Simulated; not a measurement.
Computed with DFT PBE, scalar-relativistic, plane waves, PAW. Settings: cutoff 420 eV, Γ-centred meshes spaced at most about 0.3 Å⁻¹, and about 0.25 Å⁻¹ or finer for metals (2π included), Gaussian smearing. No spin polarisation.

Temperature and zero-point effects are left out.

Question: Order these relaxed structures of Si₃As₂ by energy, lowest first, with the energy over the lowest of them.
A.

```
CELL_PARAMETERS angstrom
3.60364 0.00000 0.00000
-1.80182 3.12084 0.00000
0.00000 0.00000 7.92246
ATOMIC_POSITIONS crystal
Si 0.33333 0.66667 0.58790
Si 0.66667 0.33333 0.41210
Si 0.00000 0.00000 0.00000
As 0.33333 0.66667 0.19074
As 0.66667 0.33333 0.80926
```

B.

```
CELL_PARAMETERS angstrom
1.84168 1.06330 7.51464
-1.84168 1.06330 7.51464
0.00000 -2.12659 7.51464
ATOMIC_POSITIONS crystal
Si 0.80395 0.80395 0.80395
Si 0.00000 0.00000 0.00000
Si 0.19605 0.19605 0.19605
As 0.59981 0.59981 0.59981
As 0.40019 0.40019 0.40019
```

C.

```
CELL_PARAMETERS angstrom
2.99954 0.00000 0.00000
0.00000 6.69142 0.00000
0.00000 0.00000 8.10204
ATOMIC_POSITIONS crystal
Si 0.00000 0.22166 0.50000
Si 0.00000 0.77834 0.50000
Si 0.50000 0.50000 0.50000
As 0.00000 0.00000 0.73098
As 0.00000 0.00000 0.26902
```

Answer: B (0 meV/atom), A (57 meV/atom), C (227 meV/atom). Forms: B anti-tetradymite type, R-3m; A P-3m1; C Pmmm. Counting As atoms around Si (those within 1.25 times the shortest such distance or 1.15 times the sum of covalent radii; a plus sign parts nearer from farther groups; the shortest distance is added where it is long for a bond; a slash parts the counts of unlike sites): B has Si 3/6; A has Si 3+1 from 2.7 Å/6; C has Si 2/8 from 4.1 Å. B holds Si–Si nets (shortest 2.51 Å); A holds Si–Si nets (shortest 2.50 Å); C holds Si–Si chains (shortest 2.39 Å). All come from invented guesses. Shaken at random and relaxed again, A falls into a cell with space group R-3m (No. 166), 185 meV/atom lower and the lowest form computed, so it is a saddle point or a shallow minimum. Even the lowest of the cells shown lies +0.23 eV/atom against the elements.

No dispersion correction is applied, so the spacing and binding between layers, chains or molecules are poorly described (Pmmm), and this can change margins and order among such cells. Cells without such a test can be saddle points. Some structure types and database cells were kept out of the candidates from the start, so a known form may be missing.
